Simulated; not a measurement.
**FeP₂ in the CdI2-type structure**

Level of theory: DFT, PBE, scalar-relativistic, collinear spin; plane waves to 420 eV with PAW datasets, Γ-centred 12×12×8 mesh, 0.05 eV Gaussian smearing. The datasets are the program's generated set soft_2.

```
CELL_PARAMETERS angstrom
3.00829 0.00000 0.00000
-1.50415 2.60526 0.00000
0.00000 0.00000 4.79046
ATOMIC_POSITIONS crystal
Fe 0.00000 0.00000 0.00000
P 0.33333 0.66667 0.31767
P 0.66667 0.33333 0.68233
```

The structure was built from a prototype; whether the compound forms in it isn't claimed.

Magnetic state: ferromagnetic, site spin moments Fe 1.26 μB.

The cell is relaxed to zero pressure at this level.

The cell has space group P-3m1 (read at 0.01 Å). In it the stress is 0.00, 0.00, 0.04, 0.00, 0.00, 0.00 GPa and the largest force component 0.000 eV/Å. Each change below starts from this cell, without further relaxation. Stress is in GPa, positive in compression, in the order xx, yy, zz, yz, xz, xy; energies are counted from the cell above and are free energies with the smearing's entropy, which match forces and stress in a metal.

Task: One atom was moved along a Cartesian axis, and these forces appeared. Which atom, and about how far?
| atom | Fx (eV/Å) | Fy | Fz |
| --- | --- | --- | --- |
| Fe1 | 0.645 | 0.186 | -0.300 |
| P2 | -0.895 | -0.108 | 0.149 |
| P3 | 0.250 | -0.078 | 0.150 |

Result: Atom 2 (P) is moved by 0.20 Å along x; the energy changes by 89.7 meV per cell.

Task: A single strain component, atoms carried along, gave the stress -1.72, -1.72, -7.33, 0.00, 0.00, 0.00. Which component, and about how large?

Result: An engineering strain of 2 % in zz; the energy changes by 17.5 meV per cell.

Task: What stress follows from an engineering strain of 1 % in xz, atoms carried along?

Result: 0.03, 0.01, 0.08, -0.01, -1.62, 0.35 GPa; the energy changes by 1.9 meV per cell.
| atom | Fx (eV/Å) | Fy | Fz |
| --- | --- | --- | --- |
| Fe1 | 0.000 | 0.000 | 0.000 |
| P2 | -0.043 | -0.001 | 0.000 |
| P3 | 0.043 | 0.001 | 0.000 |
The change of the stress over the strain gives a clamped-atom stiffness of about 162 GPa for this component.
In a harmonic crystal the energy would rise by V(½Cε² − σ₀ε), with σ₀ the stress of the unstrained cell, = 1.9 meV, which matches.

Task: All atoms and the cell are disturbed at random:
```xyz
3
Lattice="2.9782 0.0126 0.0120 -1.4782 2.5909 0.0067 0.0191 0.0233 4.8190" Properties=species:S:1:pos:R:3 pbc="T T T"
Fe   -0.0098    0.1889    0.1778
P    -0.0485    1.5339    1.5736
P     1.5775    0.9039    3.0863
```
Give the energy change, the stress and the forces.

Result: 1253.6 meV per cell; stress 7.89, 13.21, 19.90, 13.62, -6.65, 2.61 GPa. Spin moments: Fe 1.20 μB.
```tsv
atom	Fx (eV/Å)	Fy	Fz
Fe1	0.038	-3.262	-4.596
P2	0.947	3.813	1.535
P3	-0.984	-0.551	3.061
```

1 further change ended in another electronic state and is left out.

The run wasn't fully tested for a lower electronic state. Site moments are of spin, integrated over atomic spheres. The moments were started parallel, and the real magnetic order may be another.

Timing: 5 timed runs behind this (inputs of 3 atoms) needed 7.3 to 61 s of wall time each (median 30 s), on 2 threads of Arm Neoverse V2. Launch command: `dft run input.yaml --threads 2 --pin off --max-ram 2662MiB --backend cpu --events-out ev --progress --plain --runs-dir out`. The hosts were shared with other jobs. The program was a development build.
